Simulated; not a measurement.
What a trial cell of AlSe2 relaxes into

All numbers below come from an electronic-structure code, DFT PBE, scalar-relativistic, plane waves, PAW. Cutoff 420 eV, Γ-centred k mesh, Gaussian smearing, no spin polarisation in the final step.

The start is a random cell of AlSe2 with space group Fmmm (No. 69), drawn with lower limits on the distances.

```yaml
crystal:
  lattice:
    - [0.00000, 4.47126, 5.76549]
    - [2.82160, 0.00000, 5.76549]
    - [2.82160, 4.47126, 0.00000]
  atoms:
    - { symbol: Al, position: [0.16667, 0.16667, 0.83333] }
    - { symbol: Al, position: [0.83333, 0.83333, 0.16667] }
    - { symbol: Se, position: [0.75000, 0.75000, 0.75000] }
    - { symbol: Se, position: [0.25000, 0.25000, 0.25000] }
    - { symbol: Se, position: [0.83333, 0.16667, 0.83333] }
    - { symbol: Se, position: [0.16667, 0.83333, 0.16667] }
```

Cell and atoms relax at zero pressure; the relaxation can't lower the symmetry of the start. After a coarse first stage the cell is made exact in the group found at 0.06 Å.

Formation energies are uncorrected and refer to the elements' standard structures at the same level.

Q: Describe the relaxed structure.

A: It keeps Fmmm (No. 69). Conventional cell: a = 6.147 Å, b = 6.895 Å, c = 13.097 Å. Al has 6 Se at 2.51–2.65 Å; Se on Wyckoff site f (2 atoms of the primitive cell) has 4 Al at 2.65 Å; around Se on Wyckoff site g (2 atoms of the primitive cell) lie 2 Al at 2.51 Å.

Space group Fmmm (No. 69). a = 6.147 Å, b = 6.895 Å, c = 13.097 Å, α = 90.00°, β = 90.00°, γ = 90.00°
```json
{"atom": "Al", "site": "8i", "symmetry": "mm2", "x": "0.0000", "y": "0.0000", "z": "0.1502"}
{"atom": "Se", "site": "8f", "symmetry": "222", "x": "0.7500", "y": "0.7500", "z": "0.2500"}
{"atom": "Se", "site": "8g", "symmetry": "2mm", "x": "0.7469", "y": "0.0000", "z": "0.0000"}
```

Q: What are its volume, energy, density and gap?

A: The volume per atom is 23.13 Å³, the density is 4.43 g/cm³ and the energy over the elements is -0.35 eV/atom. The gap on the 10×10×10 mesh is 0 eV (a metal).

The final run used a 10×10×10 mesh on its 6-atom cell and 0.10 eV smearing. The k mesh leaves about 4 meV/atom of noise in metals. Symmetry constrained the relaxation, so the result can be a saddle point.

Cost: 2 runs of about 7.5 core-minutes in all, on Intel Xeon 6975P-C (Granite Rapids) (shared hosts).